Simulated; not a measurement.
## SbRu: from a trial structure to a relaxed crystal

These are results of an electronic-structure code, DFT PBE, scalar-relativistic, plane waves, PAW, not measurements. Cutoff 420 eV, Γ-centred k mesh, Gaussian smearing, no spin polarisation in the final step.

The start puts SbRu on the caesium chloride structure type (Pm-3m, No. 221), with Sb in place of Cs, Ru in place of Cl, at a guessed volume.

```
CELL_PARAMETERS angstrom
3.32688 0.00000 0.00000
0.00000 3.32688 0.00000
0.00000 0.00000 3.32688
ATOMIC_POSITIONS crystal
Sb 0.00000 0.00000 0.00000
Ru 0.50000 0.50000 0.50000
```

Steps on the 6×6×6 mesh (2 atoms). 5 of 5 steps are shown, and the free energy counts from the last. Trial steps that were taken back and renewals of the plane-wave basis can be among the rows.

```csv
step,ΔF (meV/atom),V (Å³/atom),P (GPa)
1,16.6,18.41,-6.34
2,82.5,16.01,18.13
3,0.0,17.72,-0.99
4,-0.4,17.60,0.10
5,0.0,17.60,0.12
```

A final relaxation ran on a 16×16×16 mesh. The relaxed crystal, Pm-3m (No. 221):

```cif
data_structure
_symmetry_space_group_name_H-M 'Pm-3m'
_symmetry_Int_Tables_number 221
_cell_length_a 3.2748
_cell_length_b 3.2748
_cell_length_c 3.2748
_cell_angle_alpha 90.000
_cell_angle_beta 90.000
_cell_angle_gamma 90.000
_cell_volume 35.12
loop_
_atom_site_label
_atom_site_type_symbol
_atom_site_symmetry_multiplicity
_atom_site_Wyckoff_symbol
_atom_site_fract_x
_atom_site_fract_y
_atom_site_fract_z
_atom_site_occupancy
Sb1 Sb 1 a 0.00000 0.00000 0.00000 1
Ru1 Ru 1 b 0.50000 0.50000 0.50000 1
```

- Volume per atom: 17.56 Å³
- Density: 10.54 g/cm³
- Energy over the elements: 0.19 eV/atom
- Gap on the 16×16×16 mesh: 0 eV (a metal)

Energies over the elements count from the elements' standard structures at the same level, with no empirical corrections.

The final run used a 16×16×16 mesh on its 2-atom cell and 0.10 eV smearing. The k mesh leaves about 4 meV/atom of noise in metals. Spin–orbit coupling is left out.

A structure relaxed within its symmetry needn't be a true minimum.

Cost: 3 runs of about 0.53 core-minutes in all, on Arm Neoverse V2 (shared hosts).